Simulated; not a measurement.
All numbers below come from DFT PBE, scalar-relativistic, plane waves, PAW. All cells share a 420 eV cutoff and Γ-centred k meshes spaced at most about 0.3 Å⁻¹ (about 0.25 or finer for metals, 2π included). No spin polarisation.

Temperature and zero-point effects are left out.

Question: Which of these relaxed structures of Hf2Ge3Ru is the lowest in energy?
A.

```cif
data_structure
_symmetry_space_group_name_H-M 'P-4m2'
_symmetry_Int_Tables_number 115
_cell_length_a 3.5423
_cell_length_b 3.5423
_cell_length_c 8.8760
_cell_angle_alpha 90.000
_cell_angle_beta 90.000
_cell_angle_gamma 90.000
_cell_volume 111.37
loop_
_atom_site_label
_atom_site_type_symbol
_atom_site_symmetry_multiplicity
_atom_site_Wyckoff_symbol
_atom_site_fract_x
_atom_site_fract_y
_atom_site_fract_z
_atom_site_occupancy
Hf1 Hf 2 g 0.00000 0.50000 0.75454 1
Ge1 Ge 1 b 0.50000 0.50000 0.00000 1
Ge2 Ge 2 g 0.00000 0.50000 0.42365 1
Ru1 Ru 1 a 0.00000 0.00000 0.00000 1
```

B.

```cif
data_structure
_symmetry_space_group_name_H-M 'P4/mmm'
_symmetry_Int_Tables_number 123
_cell_length_a 3.0805
_cell_length_b 3.0805
_cell_length_c 10.7232
_cell_angle_alpha 90.000
_cell_angle_beta 90.000
_cell_angle_gamma 90.000
_cell_volume 101.76
loop_
_atom_site_label
_atom_site_type_symbol
_atom_site_symmetry_multiplicity
_atom_site_Wyckoff_symbol
_atom_site_fract_x
_atom_site_fract_y
_atom_site_fract_z
_atom_site_occupancy
Hf1 Hf 2 g 0.00000 0.00000 0.31529 1
Ge1 Ge 2 h 0.50000 0.50000 0.13776 1
Ge2 Ge 1 d 0.50000 0.50000 0.50000 1
Ru1 Ru 1 a 0.00000 0.00000 0.00000 1
```

Answer: B. The other, A, lies 148 meV/atom higher. Forms: B P4/mmm; A P-4m2. Counting Ge atoms around Hf and Ru (those within 1.25 times the shortest such distance or 1.15 times the sum of covalent radii): B has Hf 8, Ru 8; A has Hf 7, Ru 4. Both come from invented guesses.

Spin–orbit coupling, which can matter for Hf, is left out. Cells relaxed within their symmetry can be saddle points. Some candidate types were left out of the draw beforehand, so a known form may be missing.
